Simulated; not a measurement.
**Pressure against volume in La₂Ta₂O**

The structure comes from a proposed guess, relaxed at this level; another structure or a mixture of phases may lie lower.

Theory: DFT PBE, scalar-relativistic, plane waves, PAW. Cutoff 420 eV, Γ-centred 8×8×2 mesh (10-atom cell), Gaussian smearing of 0.10 eV, no spin polarisation.

Space group P4/nmm:1 (No. 129). a = 3.764 Å, b = 3.764 Å, c = 18.186 Å, α = 90.00°, β = 90.00°, γ = 90.00°
```tsv
atom	site	symmetry	x	y	z
La	2c	4mm	0.0000	0.5000	0.9258
La	2c	4mm	0.0000	0.5000	0.2778
Ta	2c	4mm	0.5000	0.0000	0.3907
Ta	2c	4mm	0.5000	0.0000	0.5413
O	2a	-4m2	0.5000	0.5000	0.0000
```

The cell was set to several volumes, with shape and atoms relaxed at each where symmetry leaves them free. Pressure is positive in compression, and energies count from the lowest row. No row has a gap on its mesh.

```tsv
row	V (Å³/atom)	P (GPa)	ΔE (meV/atom)
1	22.677	6.40	60.2
2	23.450	?	?
3	24.224	3.08	14.2
4	24.997	1.45	3.4
5	25.770	-0.01	0.0
6	26.543	-1.24	3.1
7	27.316	-2.24	11.6
8	28.347	-3.20	29.4
```

Question: Find B = −V·ΔP/ΔV from rows 4 and 6 and from rows 1 and 3, and from the two its slope B′ and its value B0 at zero pressure.

Answer: Rows 4 and 6 give −(24.997 + 26.543)/2 × (-1.24 − (1.45))/(26.543 − 24.997) = 44.8 GPa at a mean pressure of 0.10 GPa. Rows 1 and 3 give −(22.677 + 24.224)/2 × (3.08 − (6.40))/(24.224 − 22.677) = 50.3 GPa at a mean pressure of 4.74 GPa. So B′ = (50.3 − 44.8)/(4.74 − (0.10)) = 1.19 and B0 = 44.8 − 1.19 × (0.10) = 44.7 GPa. A third-order Birch–Murnaghan fit to all the energies gives B0 = 42.7 GPa and B′ = 3.3.

Question: Estimate the pressure and energy of row 2.

Answer: From row 5, V0 = 25.770 × (1 + (-0.01)/44.7) = 25.764 Å³/atom. Murnaghan's form P = (B0/B′)·[(V0/V)^B′ − 1] gives (44.7/1.19) × [(25.764/23.450)^1.19 − 1] = 4.45 GPa; the computed pressure is 4.81 GPa, so the estimate is off by -0.36 GPa. The work of compression from row 3, with the mean of the two pressures, gives ΔE = 14.2 + (4.45 + 3.08)/2 × (24.224 − 23.450)/160.2 × 1000 = 32.4 meV/atom (1 eV/Å³ = 160.2 GPa); the computed value is 33.1 meV/atom.

These runs have no spin–orbit coupling, which can matter for Ta. The cell is a metal run without spin; a magnetic state may lie lower. All volumes keep the k mesh of the relaxed cell. A later test with randomly moved atoms came back to the same energy, though modes that don't fit the test's cell weren't probed.

Wall-clock times with 10 atoms in the input, where recorded: PBE cell relaxation (2 runs), 89 s to 3 min each; PBE fixed-volume relaxation (7 runs), 3.1 to 3.8 min each. They ran on one thread of Intel Xeon Platinum 8259CL (Skylake/Cascade Lake). Launch command: `dft run input.yaml --threads 1 --pin off --max-ram 2560MiB --backend cpu --events-out ev --progress --plain --runs-dir out`. Each time covers all that its run computed. The hosts were shared, so the times are rough. The program was a development build.
